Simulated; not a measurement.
Ti, A15: geometry optimisation

The calculation used DFT, RPBE, plane waves (420 eV) with PAW, scalar-relativistic. The PAW files were generated under PBE, with cores re-solved for the functional.

k-point mesh 5×5×5, Fermi-Dirac smearing 0.1 eV, no spin polarisation. Cell and atoms relax.

Starting structure:

```xyz
8
Lattice="5.2081 0.0000 0.0000 0.0000 5.2081 0.0000 0.0000 0.0000 5.2081" Properties=species:S:1:pos:R:3 pbc="T T T"
Ti    0.0000    0.0000    0.0000
Ti    2.6040    2.6040    2.6040
Ti    1.3020    0.0000    2.6040
Ti    3.9061    0.0000    2.6040
Ti    2.6040    1.3020    0.0000
Ti    2.6040    3.9061    0.0000
Ti    0.0000    2.6040    1.3020
Ti    0.0000    2.6040    3.9061
```

What cell does the relaxation end in?

Pm-3n with a = 5.250 Å; 18.09 Å³ per atom against 17.66 at the start (2.5 %).

How much energy does the relaxation gain?

3.1 meV per atom.

Timing: the RPBE relaxation behind this (8 atoms in its input) took 7.2 s of wall time on 4 threads of Arm Neoverse V1, with a peak memory of 0.52 GiB. The host was shared, so the time is rough. The program was a development build.
